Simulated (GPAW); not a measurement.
**Work function of B/Cu(110) at several levels**

How far do functional and basis move the work function of B/Cu(110)?

Method: GPAW, PAW setups; slab in vacuum, relaxation, in the first sound run; inputs show where later runs differ, in GPAW 26.7.0.

This is a report of a sequence of runs, with most program output left out.

### Step 1. The starting structure

The cell holds 6 atoms: 5 Cu and 1 B. Cell: a = 3.610 Å, b = 2.553 Å, c = 21.605 Å, α = 90.0°, β = 90.0°, γ = 90.0°. Vacuum lies along c.

As a file:

```cif
data_structure
_symmetry_space_group_name_H-M 'P 1'
_symmetry_Int_Tables_number 1
_cell_length_a 3.6100
_cell_length_b 2.5527
_cell_length_c 21.6053
_cell_angle_alpha 90.000
_cell_angle_beta 90.000
_cell_angle_gamma 90.000
_cell_volume 199.09
loop_
_atom_site_label
_atom_site_type_symbol
_atom_site_fract_x
_atom_site_fract_y
_atom_site_fract_z
_atom_site_occupancy
Cu1 Cu 0.00000 0.00000 0.37028 1
Cu2 Cu 0.50000 0.50000 0.42935 1
Cu3 Cu 0.00000 0.00000 0.48843 1
Cu4 Cu 0.50000 0.50000 0.54750 1
Cu5 Cu 0.00000 0.00000 0.60658 1
B6 B 0.50000 0.50000 0.62972 1
```

### Step 2. Relaxation

The atoms are relaxed first, since the surface dipole, and with it the work function, follows the positions of the outer layers. The lowest 2 atoms are held at bulk positions and keep their forces.

The input, run.py:

```python
import json
import numpy as np
from ase import Atoms
from ase.constraints import FixAtoms
from ase.optimize import BFGS
from gpaw import GPAW, PW

slab = Atoms(
    ['Cu', 'Cu', 'Cu', 'Cu', 'Cu', 'B'],
    positions=[
        [0.00000, 0.00000, 8.00000],
        [1.80500, 1.27633, 9.27633],
        [0.00000, 0.00000, 10.55266],
        [1.80500, 1.27633, 11.82898],
        [0.00000, 0.00000, 13.10531],
        [1.80500, 1.27633, 13.60531]],
    cell=[[3.61, 0.0, 0.0], [0.0, 2.55266, 0.0], [0.0, 0.0, 21.60531]],
    pbc=[True, True, False])

slab.calc = GPAW(mode=PW(500), xc='PBE', kpts={'size': (9, 12, 1), 'gamma': True},
                 occupations={'name': 'fermi-dirac', 'width': 0.1}, nbands='200%',
                 convergence={'density': 1e-05}, maxiter=200,
                 poissonsolver={'dipolelayer': 'xy'},
                 symmetry={'tolerance': 1e-3, 'extra_ids': [1, 1, 0, 0, 0, 0]}, txt='slab.txt')
result = {}
slab.set_constraint(FixAtoms([0, 1]))
path = []
opt = BFGS(slab, maxstep=0.2)
opt.attach(lambda: path.append((slab.get_potential_energy(), slab.positions.tolist(), slab.get_forces().tolist())))
result['relaxed'] = bool(opt.run(fmax=0.03, steps=40))
result['path'] = path
energy = slab.get_potential_energy()
fermi = slab.calc.get_fermi_level()
v = slab.calc.get_electrostatic_potential().mean((0, 1)) - fermi
n = slab.calc.get_pseudo_density().mean((0, 1))
L = slab.cell[2, 2]
z = np.arange(len(v)) * L / len(v)
low, high = slab.positions[:, 2].min(), slab.positions[:, 2].max()
below, above = np.interp([low - 5.8, high + 5.8], z, v)
slopes = [np.interp(x, z, np.gradient(v, z)) for x in (low - 5.8, high + 5.8)]
eps = np.array([[slab.calc.get_eigenvalues(k, s) for k in range(len(slab.calc.get_ibz_k_points()))]
                for s in range(slab.calc.get_number_of_spins())]) - fermi
top, bottom = eps[eps < 0].max(), eps[eps > 0].min()
dipole = slab.get_dipole_moment()[2]
print(f'energy {energy:.4f} eV, Fermi level {fermi:.4f} eV, dipole {dipole:.5f} e A')
print(f'potential 5.8 A off the faces, from the Fermi level: lower {below:.4f} eV, upper {above:.4f} eV')
print(f'slope of the potential there: lower {slopes[0]:.5f}, upper {slopes[1]:.5f} eV/A')
print(f'nearest levels on the mesh: {top:.4f} and {bottom:.4f} eV')
print('magnetic moment', round(slab.get_magnetic_moment(), 3))
result.update(energy=energy, fermi=fermi, dipole=dipole, below=below, above=above, slopes=slopes, edges=[top, bottom],
              z=z.tolist(), v=v.tolist(), n=n.tolist(), positions=slab.positions.tolist(),
              forces=slab.get_forces(apply_constraint=False).tolist(), moments=slab.get_magnetic_moments().tolist())
json.dump(result, open('result.json', 'w'))
```

Launch:

```bash
$ OMP_NUM_THREADS=1 OPENBLAS_NUM_THREADS=1 python run.py
```

Wall time 68 min (1 thread of Arm Neoverse V1, shared host); peak memory 0.39 GiB.

Relaxation path:

```tsv
step	energy less that of the first step (eV)	largest force (eV/Å)
1	0.0000	3.2223
2	-0.1977	1.7003
3	-0.3306	1.1170
4	-0.3725	0.9471
5	-0.4065	0.7598
6	-0.4486	0.9219
7	-0.4949	0.9002
8	-0.5216	0.5929
9	-0.5326	0.3794
10	-0.5393	0.4847
11	-0.5493	0.5266
12	-0.5660	0.4561
13	-0.5842	0.2874
14	-0.5924	0.1530
15	-0.5941	0.0541
16	-0.5944	0.0214
```

The atoms that moved most (Å):

```tsv
atom	dx	dy	dz	length
Cu5	0.000	0.000	0.642	0.642
B6	0.000	0.000	0.287	0.287
Cu3	0.000	0.000	0.050	0.050
Cu4	0.000	0.000	0.041	0.041
```

Final coordinates:

```cif
data_structure
_symmetry_space_group_name_H-M 'P 1'
_symmetry_Int_Tables_number 1
_cell_length_a 3.6100
_cell_length_b 2.5527
_cell_length_c 21.6053
_cell_angle_alpha 90.000
_cell_angle_beta 90.000
_cell_angle_gamma 90.000
_cell_volume 199.09
loop_
_atom_site_label
_atom_site_type_symbol
_atom_site_fract_x
_atom_site_fract_y
_atom_site_fract_z
_atom_site_occupancy
Cu1 Cu 0.00000 0.00000 0.37028 1
Cu2 Cu 0.50000 0.50000 0.42935 1
Cu3 Cu 0.00000 0.00000 0.49076 1
Cu4 Cu 0.50000 0.50000 0.54939 1
Cu5 Cu 0.00000 0.00000 0.63627 1
B6 B 0.50000 0.50000 0.64300 1
```

This step gave:

```
dipole along the normal                    : -0.03934 e·Å
levels nearest the Fermi level on the mesh : -0.05465, 0.01106 eV from the Fermi level
upper work function                        : 5.202 eV
lower work function                        : 4.432 eV
```

The electrostatic potential energy of an electron (without an applied field's), less the Fermi level, planar mean oscillates, so the rows of the table below give means over windows of 1.25 Å about each position, cut where the curve ends. Its maxima inside the range that stand out by 2 % of the span (Å: eV): 8.7: -5.07, 9.9: -4.58, 11.2: -5.54, 12.7: -0.196. Its minima: 8.0: -10.5, 9.3: -11.0, 10.6: -11.1, 11.9: -10.9, 13.8: -20.7.

Table of electrostatic potential energy of an electron (without an applied field's), less the Fermi level, planar mean by z; means over each step:

```tsv
z (Å)	electrostatic potential energy of an electron (without an applied field's), less the Fermi level, planar mean (eV)
0.62	4.49
1.88	4.43
3.12	4.43
4.38	4.43
5.62	4.34
6.88	2.25
8.12	-7.30
9.38	-7.89
10.62	-8.10
11.88	-7.47
13.12	-6.32
14.38	-7.24
15.62	4.68
16.88	5.19
18.12	5.20
19.38	5.20
20.62	5.20
```

The pseudo valence density, planar mean oscillates, so the rows of the table below give means over windows of 1.35 Å about each position, cut where the curve ends. Its maxima inside the range that stand out by 2 % of the span (Å: e/Å³): 7.9: 1.43, 9.3: 1.56, 10.6: 1.56, 12.0: 1.44, 13.7: 1.65. Its minima: 8.7: 0.464, 10.0: 0.449, 11.2: 0.469, 12.7: 0.237.

Pseudo valence density, planar mean against z; means over each step:

```tsv
z (Å)	pseudo valence density, planar mean (e/Å³)
3.38	1.2e-5
4.73	3.6e-4
6.08	0.0107
7.43	0.545
8.78	0.950
10.13	0.909
11.48	0.932
12.83	0.466
14.18	0.817
15.53	0.0321
16.88	7.3e-4
18.23	1.6e-5
```

The relaxation lowered the energy of the cell by 0.594 eV (energies extrapolated to zero smearing; the optimiser's log prints free energies). The largest force left on a free atom is 0.021 eV/Å.

### Step 3. Plane waves, PBE

With the geometry fixed, the planar mean of the potential gives the vacuum level on each side.

This step: GPAW, PAW setups; slab in vacuum (GPAW 26.7.0).

run.py, as its differences from that of step 2:

```diff
@@ -3,4 +3,2 @@
 from ase import Atoms
-from ase.constraints import FixAtoms
-from ase.optimize import BFGS
 from gpaw import GPAW, PW
@@ -12,6 +10,6 @@
         [1.80500, 1.27633, 9.27633],
-        [0.00000, 0.00000, 10.55266],
-        [1.80500, 1.27633, 11.82898],
-        [0.00000, 0.00000, 13.10531],
-        [1.80500, 1.27633, 13.60531]],
+        [0.00000, 0.00000, 10.60302],
+        [1.80500, 1.27633, 11.86976],
+        [-0.00000, -0.00000, 13.74684],
+        [1.80500, 1.27633, 13.89213]],
     cell=[[3.61, 0.0, 0.0], [0.0, 2.55266, 0.0], [0.0, 0.0, 21.60531]],
@@ -23,10 +21,4 @@
                  poissonsolver={'dipolelayer': 'xy'},
-                 symmetry={'tolerance': 1e-3, 'extra_ids': [1, 1, 0, 0, 0, 0]}, txt='slab.txt')
+                 symmetry={'tolerance': 1e-3}, txt='slab.txt')
 result = {}
-slab.set_constraint(FixAtoms([0, 1]))
-path = []
-opt = BFGS(slab, maxstep=0.2)
-opt.attach(lambda: path.append((slab.get_potential_energy(), slab.positions.tolist(), slab.get_forces().tolist())))
-result['relaxed'] = bool(opt.run(fmax=0.03, steps=40))
-result['path'] = path
 energy = slab.get_potential_energy()
```

Run time: 6.8 min. Hardware: 1 thread; peak memory 0.39 GiB.

This step gave:

```yaml
dipole_along_the_normal: -0.03923 e·Å
levels_nearest_the_fermi_level_on_the_mesh: -0.05466, 0.01105 eV from the Fermi level
```

The electrostatic potential energy of an electron (without an applied field's), less the Fermi level, planar mean oscillates, so the rows of the table below give means over windows of 1.25 Å about each position, cut where the curve ends. Its maxima inside the range that stand out by 2 % of the span (Å: eV): 8.7: -5.07, 9.9: -4.58, 11.2: -5.54, 12.7: -0.196. Its minima: 8.0: -10.5, 9.3: -11.0, 10.6: -11.1, 11.9: -10.9, 13.8: -20.7.

The electrostatic potential energy of an electron (without an applied field's), less the Fermi level, planar mean by z; means over each step:

z (Å), electrostatic potential energy of an electron (without an applied field's), less the Fermi level, planar mean (eV) and a bar from the least value:
```
     0.62        4.5 ############################
     1.88        4.4 ############################
     3.12        4.4 ############################
     4.38        4.4 ############################
     5.62        4.3 ############################
     6.88        2.3 #######################
     8.12       -7.3 ##
     9.38       -7.9 
    10.62       -8.1 
    11.88       -7.5 #
    13.12       -6.3 ####
    14.38       -7.2 ##
    15.62        4.7 #############################
    16.88        5.2 ##############################
    18.12        5.2 ##############################
    19.38        5.2 ##############################
    20.62        5.2 ##############################
```

The pseudo valence density, planar mean oscillates, so the rows of the table below give means over windows of 1.35 Å about each position, cut where the curve ends. Its maxima inside the range that stand out by 2 % of the span (Å: e/Å³): 7.9: 1.43, 9.3: 1.56, 10.6: 1.56, 12.0: 1.44, 13.7: 1.65. Its minima: 8.7: 0.464, 10.0: 0.449, 11.2: 0.469, 12.7: 0.237.

The pseudo valence density, planar mean by z; means over each step:

z (Å), pseudo valence density, planar mean (e/Å³) and a bar:
```
     3.38       0.00 
     4.73       0.00 
     6.08       0.01 
     7.43       0.55 #################
     8.78       0.95 ##############################
    10.13       0.91 #############################
    11.48       0.93 #############################
    12.83       0.47 ###############
    14.18       0.82 ##########################
    15.53       0.03 #
    16.88       0.00 
    18.23       0.00
```

Force by atom:

```tsv
atom	x (eV/Å)	y (eV/Å)	z (eV/Å)	size
Cu1	0.000	0.000	0.288	0.288
Cu2	0.000	0.000	-0.267	0.267
Cu3	0.000	0.000	-0.022	0.022
Cu4	0.000	0.000	-0.006	0.006
Cu5	0.000	0.000	-0.003	0.003
B6	0.000	0.000	0.010	0.010
```

The potential is flat to 2.7e-5 eV/Å where it is read, so the vacuum is wide enough.

### Step 4. Self-consistent run: xc = "RPBE"

The same geometry under RPBE, to see how far the functional moves the levels against the vacuum.

run.py, as its differences from that of step 3:

```diff
@@ -17,3 +17,3 @@
 
-slab.calc = GPAW(mode=PW(500), xc='PBE', kpts={'size': (9, 12, 1), 'gamma': True},
+slab.calc = GPAW(mode=PW(500), xc='RPBE', kpts={'size': (9, 12, 1), 'gamma': True},
                  occupations={'name': 'fermi-dirac', 'width': 0.1}, nbands='200%',
```

The job ended after 6.8 min (1 thread; peak memory 0.39 GiB).

Numbers from this step:

```
dipole along the normal                    : -0.04149 e·Å
levels nearest the Fermi level on the mesh : -0.05438, 0.01155 eV from the Fermi level
upper work function                        : 5.067 eV
lower work function                        : 4.252 eV
```

The electrostatic potential energy of an electron (without an applied field's), less the Fermi level, planar mean oscillates, so the rows of the table below give means over windows of 1.25 Å about each position, cut where the curve ends. Its maxima inside the range that stand out by 2 % of the span (Å: eV): 8.7: -5.23, 9.9: -4.74, 11.2: -5.70, 12.7: -0.346. Its minima: 8.0: -10.6, 9.3: -11.2, 10.6: -11.3, 11.9: -11.1, 13.8: -20.8.

The electrostatic potential energy of an electron (without an applied field's), less the Fermi level, planar mean by z; means over each step:

z (Å), electrostatic potential energy of an electron (without an applied field's), less the Fermi level, planar mean (eV) and a bar from the least value:
```
     0.62        4.3 ############################
     1.88        4.3 ############################
     3.12        4.3 ############################
     4.38        4.2 ############################
     5.62        4.2 ############################
     6.88        2.1 #######################
     8.12       -7.4 ##
     9.38       -8.0 
    10.62       -8.2 
    11.88       -7.6 #
    13.12       -6.5 ####
    14.38       -7.4 ##
    15.62        4.5 #############################
    16.88        5.1 ##############################
    18.12        5.1 ##############################
    19.38        5.1 ##############################
    20.62        5.1 ##############################
```

The pseudo valence density, planar mean oscillates, so the rows of the table below give means over windows of 1.35 Å about each position, cut where the curve ends. Its maxima inside the range that stand out by 2 % of the span (Å: e/Å³): 7.9: 1.44, 9.3: 1.56, 10.6: 1.56, 12.0: 1.44, 13.7: 1.65. Its minima: 8.7: 0.462, 10.0: 0.448, 11.2: 0.468, 12.7: 0.236.

Table of pseudo valence density, planar mean by z; means over each step:

```tsv
z (Å)	pseudo valence density, planar mean (e/Å³)
3.38	1.4e-5
4.73	3.9e-4
6.08	0.0107
7.43	0.546
8.78	0.950
10.13	0.909
11.48	0.931
12.83	0.466
14.18	0.817
15.53	0.0320
16.88	7.4e-4
18.23	1.7e-5
```

Force by atom:

```tsv
atom	x (eV/Å)	y (eV/Å)	z (eV/Å)	size
Cu1	0.000	0.000	0.043	0.043
Cu2	0.000	0.000	-0.306	0.306
Cu3	0.000	0.000	0.005	0.005
Cu4	0.000	0.000	0.009	0.009
Cu5	0.000	0.000	0.081	0.081
B6	0.000	0.000	0.171	0.171
```

The upper face's work function is 5.067 eV, against 5.202 eV in the first plane-wave PBE run at this geometry.

### Step 5. Self-consistent run: xc = "revPBE"

The same geometry under revPBE, to see how far the functional moves the levels against the vacuum.

run.py, as its differences from that of step 4:

```diff
@@ -17,3 +17,3 @@
 
-slab.calc = GPAW(mode=PW(500), xc='RPBE', kpts={'size': (9, 12, 1), 'gamma': True},
+slab.calc = GPAW(mode=PW(500), xc='revPBE', kpts={'size': (9, 12, 1), 'gamma': True},
                  occupations={'name': 'fermi-dirac', 'width': 0.1}, nbands='200%',
```

Run time: 7.3 min. Hardware: 1 thread; peak memory 0.39 GiB.

Numbers from this step:

```
dipole along the normal                    : -0.04100 e·Å
levels nearest the Fermi level on the mesh : -0.05445, 0.01156 eV from the Fermi level
upper work function                        : 5.081 eV
lower work function                        : 4.276 eV
```

The electrostatic potential energy of an electron (without an applied field's), less the Fermi level, planar mean oscillates, so the rows of the table below give means over windows of 1.25 Å about each position, cut where the curve ends. Its maxima inside the range that stand out by 2 % of the span (Å: eV): 8.7: -5.19, 9.9: -4.69, 11.2: -5.65, 12.7: -0.307. Its minima: 8.0: -10.6, 9.3: -11.1, 10.6: -11.2, 11.9: -11.0, 13.8: -20.8.

Table of electrostatic potential energy of an electron (without an applied field's), less the Fermi level, planar mean by z; means over each step:

z (Å), electrostatic potential energy of an electron (without an applied field's), less the Fermi level, planar mean (eV) and a bar from the least value:
```
     0.62        4.3 ############################
     1.88        4.3 ############################
     3.12        4.3 ############################
     4.38        4.3 ############################
     5.62        4.2 ############################
     6.88        2.1 #######################
     8.12       -7.4 ##
     9.38       -8.0 
    10.62       -8.2 
    11.88       -7.6 #
    13.12       -6.4 ####
    14.38       -7.3 ##
    15.62        4.6 #############################
    16.88        5.1 ##############################
    18.12        5.1 ##############################
    19.38        5.1 ##############################
    20.62        5.1 ##############################
```

The upper face's work function is 5.081 eV, against 5.202 eV in the first plane-wave PBE run at this geometry.

### Step 6. Self-consistent run: xc = "vdW-DF2"

The same geometry under vdW-DF2, to see how far the functional moves the levels against the vacuum (the van der Waals functionals take revPBE setups).

run.py, as its differences from that of step 5:

```diff
@@ -17,3 +17,3 @@
 
-slab.calc = GPAW(mode=PW(500), xc='revPBE', kpts={'size': (9, 12, 1), 'gamma': True},
+slab.calc = GPAW(mode=PW(500), xc='vdW-DF2', kpts={'size': (9, 12, 1), 'gamma': True},
                  occupations={'name': 'fermi-dirac', 'width': 0.1}, nbands='200%',
```

Elapsed: 9.3 min, on 1 thread; peak memory 0.55 GiB.

Numbers from this step:

| Item | Value |
| --- | --- |
| dipole along the normal | -0.03076 e·Å |
| levels nearest the Fermi level on the mesh | -5.67e-4, 0.03538 eV from the Fermi level |
| upper work function | 5.433 eV |
| lower work function | 4.829 eV |

The upper face's work function is 5.433 eV, against 5.202 eV in the first plane-wave PBE run at this geometry.

### Step 7. OptPBE vdW: xc = "optPBE-vdW"

The same geometry under optPBE-vdW, to see how far the functional moves the levels against the vacuum (the van der Waals functionals take revPBE setups).

run.py, as its differences from that of step 6:

```diff
@@ -17,3 +17,3 @@
 
-slab.calc = GPAW(mode=PW(500), xc='vdW-DF2', kpts={'size': (9, 12, 1), 'gamma': True},
+slab.calc = GPAW(mode=PW(500), xc='optPBE-vdW', kpts={'size': (9, 12, 1), 'gamma': True},
                  occupations={'name': 'fermi-dirac', 'width': 0.1}, nbands='200%',
```

Elapsed: 7.4 min, on 1 thread; peak memory 0.55 GiB.

Numbers from this step:

```
dipole along the normal                    : -0.03778 e·Å
levels nearest the Fermi level on the mesh : -0.06364, 0.003406 eV from the Fermi level
upper work function                        : 5.336 eV
lower work function                        : 4.594 eV
```

The electrostatic potential energy of an electron (without an applied field's), less the Fermi level, planar mean oscillates, so the rows of the table below give means over windows of 1.25 Å about each position, cut where the curve ends. Its maxima inside the range that stand out by 2 % of the span (Å: eV): 8.7: -5.12, 9.9: -4.64, 11.2: -5.58, 12.7: -0.287. Its minima: 8.0: -10.5, 9.3: -11.1, 10.6: -11.1, 11.9: -10.9, 13.8: -20.6.

Electrostatic potential energy of an electron (without an applied field's), less the Fermi level, planar mean against z; means over each step:

z (Å), electrostatic potential energy of an electron (without an applied field's), less the Fermi level, planar mean (eV) and a bar from the least value:
```
     0.62        4.7 ############################
     1.88        4.6 ############################
     3.12        4.6 ############################
     4.38        4.6 ############################
     5.62        4.5 ############################
     6.88        2.3 #######################
     8.12       -7.3 ##
     9.38       -7.9 
    10.62       -8.1 
    11.88       -7.5 #
    13.12       -6.3 ####
    14.38       -7.2 ##
    15.62        4.8 #############################
    16.88        5.3 ##############################
    18.12        5.3 ##############################
    19.38        5.3 ##############################
    20.62        5.3 ##############################
```

The upper face's work function is 5.336 eV, against 5.202 eV in the first plane-wave PBE run at this geometry.

(Continued in part 2 of 2.)

[Logs are printed without paths, hosts, clocks, repeated set-up lines and the standing remarks that a program may print on its own settings, such as how far it seeks lower states.]

[Hosts, paths, dates, database ids (printed as entryN), source tags and the programs' standing remarks are cut or masked in the printed files.]
